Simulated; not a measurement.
**TiPbS₃ single point**

Input file of the program:

```yaml
crystal:
  lattice:
    - [4.623471, 0.0, 0.0]
    - [0.0, 4.623471, 0.0]
    - [0.0, 0.0, 4.715885]
  atoms:
    - { symbol: Pb, position: [0.0, 0.0, 0.0] }
    - { symbol: Ti, position: [0.5, 0.5, 0.523], spin: 1, spin_axis: [0.0, 0.0, 1.0] }
    - { symbol: S, position: [0.5, 0.5, 0.066] }
    - { symbol: S, position: [0.5, 0.0, 0.567] }
    - { symbol: S, position: [0.0, 0.5, 0.567] }
kpoints:
  mp_grid: { grid: [4, 4, 4], shift: [0, 0, 0] }
  band_path:
    path:
      - [0.0, 0.0, 0.0]
      - [0.0, 0.5, 0.0]
      - [0.5, 0.5, 0.0]
      - [0.0, 0.0, 0.0]
      - [0.0, 0.0, 0.5]
      - [0.0, 0.5, 0.5]
      - [0.5, 0.5, 0.5]
      - [0.0, 0.0, 0.5]
      - [0.0, 0.5, 0.0]
      - [0.0, 0.5, 0.5]
      - [0.5, 0.5, 0.0]
    npoints: 6
magnetization:
  noncollinear: true
  spin_orbit: true
scf:
  occupations: { method: fermi_dirac }
  lower_state_search: "off"
  max_iter: 200
hamiltonian:
  pseudopotentials: { kind: paw_fr }
  xc: pbe
  hubbard:
    projectors: all-electron-ortho-atomic
    sites: [{ species: Ti, l: d, u_eff: 5.15 }]
basis:
  ecutwfc: 420
  fft_grid_basis: typed
output:
  forces: true
  stress: true
  eigenvalues: true
  bader: true
  populations: true
  elf: true
  write_potential: true
  volumetric_format: npy
  dos:
    e_range: [-12, 8]
    de: 0.05
    projected: { site_lists: { Pb: [Pb], S: [S], Ti: [Ti] } }
    method: { smearing: { sigma: 0.1, scheme: gaussian } }
checkpoint:
  read: saved_state
```

The saved state is an earlier solution for the same cell, perhaps on another mesh. The state carries no moments; the state need not be the lowest.

Parts of the output:

```
SCF iter   1: F=—  Δρ=2.22e-3  dr2=5.17e-4  dr2_m=1.69e-4  |M|=8.09e-4 ∫|m|=3.82e-3 μB mc-row=0.0e0
SCF iter   2: F=—  Δρ=1.57e-3  dr2=2.31e-4  dr2_m=8.40e-5  |M|=6.53e-4 ∫|m|=3.08e-3 μB mc-row=0.0e0
SCF iter   3: F=—  Δρ=9.94e-4  dr2=9.15e-5  dr2_m=4.17e-5  |M|=5.66e-4 ∫|m|=2.59e-3 μB mc-row=0.0e0
SCF iter   4: F=—  Δρ=2.99e-4  dr2=1.57e-5  dr2_m=2.07e-5  |M|=4.97e-4 ∫|m|=2.23e-3 μB mc-row=0.0e0
SCF iter   5: F=—  Δρ=2.11e-4  dr2=1.40e-5  dr2_m=1.03e-5  |M|=4.57e-4 ∫|m|=1.99e-3 μB mc-row=0.0e0
SCF iter   6: F=—  Δρ=1.49e-4  dr2=4.96e-6  dr2_m=5.14e-6  |M|=4.30e-4 ∫|m|=1.82e-3 μB mc-row=0.0e0
SCF iter   7: F=—  Δρ=1.06e-4  dr2=3.18e-6  dr2_m=2.57e-6  |M|=4.07e-4 ∫|m|=1.69e-3 μB mc-row=0.0e0
SCF iter   8: F=—  Δρ=7.48e-5  dr2=6.69e-8  dr2_m=1.29e-6  |M|=3.81e-4 ∫|m|=1.58e-3 μB mc-row=0.0e0
SCF iter   9: F=—  Δρ=5.33e-5  dr2=5.16e-7  dr2_m=6.56e-7  |M|=3.57e-4 ∫|m|=1.48e-3 μB mc-row=0.0e0
SCF iter  10: F=—  Δρ=3.82e-5  dr2=1.72e-7  dr2_m=3.37e-7  |M|=3.36e-4 ∫|m|=1.40e-3 μB mc-row=0.0e0
SCF iter  11: F=—  Δρ=2.52e-5  dr2=5.88e-7  dr2_m=1.22e-8  |M|=2.41e-4 ∫|m|=1.07e-3 μB mc-row=0.0e0
SCF iter  12: F=—  Δρ=1.43e-5  dr2=3.02e-7  dr2_m=1.34e-8  |M|=1.99e-4 ∫|m|=9.22e-4 μB mc-row=0.0e0
SCF iter  13: F=-17149.5601 eV  Δρ=5.19e-6  dr2=2.56e-8  dr2_m=6.23e-9  |M|=1.57e-4 ∫|m|=7.53e-4 μB mc-row=0.0e0
SCF iter  14: F=-17149.5601 eV  Δρ=3.59e-6  dr2=1.05e-9  dr2_m=2.97e-9  |M|=1.09e-4 ∫|m|=5.40e-4 μB mc-row=0.0e0
SCF iter  15: F=-17149.5601 eV  Δρ=2.04e-6  dr2=2.72e-9  dr2_m=9.66e-10  |M|=5.75e-5 ∫|m|=3.01e-4 μB mc-row=0.0e0
SCF iter  16: F=-17149.5601 eV  Δρ=8.17e-7  dr2=9.09e-10  dr2_m=7.50e-11  |M|=9.28e-6 ∫|m|=6.90e-5 μB mc-row=0.0e0
SCF iter  17: F=-17149.5601 eV  Δρ=2.30e-7  dr2=7.86e-11  dr2_m=9.02e-12  |M|=1.00e-6 ∫|m|=1.35e-5 μB mc-row=0.0e0
Magnetization: |M| = 0.0000 μB,  M = ( 0.0000, +0.0000,  0.0000) μB
Absolute magnetization: 0.0000 μB (∫|m|, with the PAW one-centre terms)
  site 0: m = (+0.0000,  0.0000, +0.0000) μB, |m| = 0.0000 μB  (R = 1.27 Å)
  site 1: m = ( 0.0000,  0.0000, +0.0000) μB, |m| = 0.0000 μB  (R = 0.89 Å)
  site 2: m = (+0.0000,  0.0000,  0.0000) μB, |m| = 0.0000 μB  (R = 0.89 Å)
  site 3: m = ( 0.0000, +0.0000,  0.0000) μB, |m| = 0.0000 μB  (R = 0.96 Å)
  site 4: m = ( 0.0000, +0.0000,  0.0000) μB, |m| = 0.0000 μB  (R = 0.96 Å)
Free energy (F): -17149.5601 eV
Harris-Foulkes:  -17149.5601 eV  (|F-HF|=2.18e-11)
Internal energy: -17149.5373 eV  (E = F + TS)
E sigma→0 (E₀):  -17149.5487 eV
Entropy (-TS):   -0.0229 eV (-4.573 meV/atom)
Fermi energy:    9.7691 eV
--- Per-component energies (eV) ---
  E_band       = -228.4285
  E_kinetic    = 887.6396
  E_local      = -2463.3129  (includes V_loc(G=0)·N_el)
  E_nonlocal   = 440.8689
  E_hartree    = 969.8488
  E_xc         = -614.1296
  E_vxc        = -522.5880  (∫ρ·V_xc dr)
  E_hubbard    = 4.7080  (on-site DFT+U / exact-exchange correction)
  E_vhub       = 2.7641  (the Hubbard potential's part of the band-sum identity)
  E_paw        = -13289.5199  (= ΣΔE_a)
  E_vpaw       = -513.4982  (= ΣTr[D̂ρ^β])
  E_aug_tail   = 0.0002  (compensation charges beyond the density's cutoff)
  E_ewald      = -3085.6403
  E_smearing   = -0.0229  (= −TS)
--- Forces (eV/Å), atoms counted from 1 ---
  atom   1  Pb     0.0000     0.0000    -0.4673
  atom   2  Ti     0.0000     0.0000     0.8024
  atom   3  S      0.0000     0.0000    -1.6985
  atom   4  S      0.0000     0.0000     0.6817
  atom   5  S      0.0000     0.0000     0.6817
--- Stress (GPa, compression-positive) ---
       10.8908       0.0000       0.0000
        0.0000      10.8908       0.0000
        0.0000       0.0000      11.4350
  P = ⅓ Tr σ = 11.0722 GPa (110.722 kbar)
```

Origin: a known structure type with other elements, at an estimated volume, so it need not be a known compound. Caveats: the SCF threshold is loose for a stress; atoms or cell far from equilibrium.

The run behind this (5 atoms in its input) took 1.9 min of wall time on 2 threads (processor not recorded). The program was a development build.
